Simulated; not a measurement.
**WO3 with one atom moved — O-17 NMR of the central transition**

Cell: a Materials Project structure (computed, not necessarily an observed phase), relaxed with PBE at fixed cell and then changed (atom 1 (W) moved by 0.10 Å).

```
W O
1.0
     5.23658    0.00000    0.00000
     0.00000    5.23658    0.00000
     0.00000    0.00000    7.89916
W O
4 12
Direct
  0.00000 0.50000 0.22875
  0.00000 0.50000 0.71609
  0.50000 0.00000 0.28391
  0.50000 0.00000 0.78391
  0.29825 0.29825 0.75000
  0.79825 0.79825 0.25000
  0.29825 0.70175 0.25000
  0.20175 0.20175 0.25000
  0.79825 0.20175 0.75000
  0.70175 0.70175 0.75000
  0.20175 0.79825 0.75000
  0.70175 0.29825 0.25000
  0.00000 0.50000 0.99378
  0.50000 0.00000 0.50622
  0.00000 0.50000 0.49378
  0.50000 0.00000 0.00622
```

Atom numbers follow the list; atoms alike are taken as one site, whose name carries the number of the first.

The numbers come from a DFT calculation (PBE, plane waves and PAW, scalar-relativistic, 420 eV cutoff, Γ-centred 4×4×3 k-points, Fermi–Dirac smearing 0.02 eV).

O-17 has I = 5/2 and Q = -25.58 mb (Pyykkö 2018); at 21.1 T its Larmor frequency is ν₀ = 121.8 MHz. Only the quadrupole interaction is simulated: positions count from each site's isotropic chemical shift, and J coupling is left out, as are shift anisotropy and dipolar coupling, which fast spinning averages.

**Question.** What does the O-17 spectrum (fast magic-angle spinning) show for each site?

**Answer.** 

```tsv
site	first shell	C_Q (MHz)	η	P_Q (MHz)	δ_QIS (ppm)	breadth (kHz)
O5	2 W at 1.90 Å, angle 158°	-2.81	0.45	2.90	-3.40	0.960
O6	2 W at 1.89–1.90 Å, angle 158°	-2.51	0.38	2.57	-2.67	0.752
O13	2 W at 1.86–2.19 Å, angle 180°	-2.01	0.00	2.01	-1.63	0.425
O14	2 W at 1.76–2.19 Å, angle 180°	-1.00	0.00	1.00	-0.407	0.106
O15	2 W at 1.76–2.09 Å, angle 180°	-1.45	0.00	1.45	-0.848	0.221
O16	2 W at 1.76–2.19 Å, angle 180°	-1.05	0.00	1.05	-0.447	0.117
```

δ_QIS = −(ν_Q²/30ν₀²)[I(I+1) − 3/4](1 + η²/3) × 10⁶ ppm with ν_Q = 3|C_Q|/[2I(2I−1)]; it falls as 1/B₀² in ppm, and the breadth as 1/B₀ in kHz.

An axis of threefold or higher order runs through O13, O14, O15 and O16, so V_zz lies along it and η is zero.

Without spin–orbit coupling the gradients at and beside W can be off by some per cent, at some sites by more. The atoms aren't relaxed after the move (largest force 4.0 eV/Å).

The run took 55 s of wall time (55 s of CPU time) and 0.49 GiB at its peak, on 1 thread of Arm Neoverse N1 (aarch64; 8 cores open to the job, memory cap 3.0 GiB, no GPU), a shared host with a load of 0.5 a core.
